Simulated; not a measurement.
Crystal: GaF.

```
Ga F
1.0
     2.88766    0.00000    0.00000
     0.00000    2.88766    0.00000
     0.00000    0.00000    3.91613
Ga F
1 1
Direct
  0.00000 0.00000 0.00000
  0.50000 0.50000 0.50000
```

The cell was built by a generator and needn't be a form met in nature.

| Quantity | Value |
| --- | --- |
| Program | unnamed code |
| Task | relaxation of cell and atoms |
| Functional | RPBE |
| Potentials or basis | built-in PAW |
| Cutoff | 420 eV (not typed: the program's choice for these potentials) |
| k mesh | 9 × 9 × 7 |
| Occupations | fermi-dirac, width 0.05 eV |
| Spin | no spin polarisation |

At the start: volume 16.33 Å³/atom.

Task: How do energy, volume and symmetry change on relaxing?

Result: It ends after 11 steps and the volume is 17.01 Å³/atom (+4.2 %); space group Pm-3m (No. 221, to 0.05 Å).

The path:
```tsv
step	energy change (eV)	largest force (eV/Å)	volume (Å³)
1	0.0000	0.0000	32.65
2	-0.1113	0.0000	32.15
3	-0.1886	0.0000	32.46
4	-0.2150	0.0000	33.14
5	-0.2161	0.0000	32.90
6	-0.2414	0.0000	32.90
7	-0.2496	0.0000	33.54
8	-0.2494	0.0000	33.94
9	-0.2536	0.0000	33.94
10	-0.2536	0.0000	34.02
11	-0.2537	0.0000	34.02
```

Final structure:
```
Ga F
1.0
     3.23843    0.00000    0.00000
     0.00000    3.23843    0.00000
     0.00000    0.00000    3.24357
Ga F
1 1
Cartesian
  0.0000 0.0000 0.0000
  1.6192 1.6192 1.6218
```

Caveat: the plane-wave basis is chosen anew once the cell has moved, so the energies of steps on either side of that aren't comparable; the pressure holds a Pulay correction of +0.3 GPa for the finite cutoff; the PAW data sets come from PBE, with cores solved anew for the run's functional, which leaves a small shift of forces and pressure.

The RPBE cell relaxation behind this (2 atoms in its input) took 11 s of wall time on 2 threads of Arm Neoverse V2, with a peak memory of 0.31 GiB. The command was `dft run input.yaml --threads 2 --pin off --max-ram 5632MiB --backend cpu --events-out ev --progress --plain --runs-dir out`. The host was shared, so the time is rough. The program was a development build.
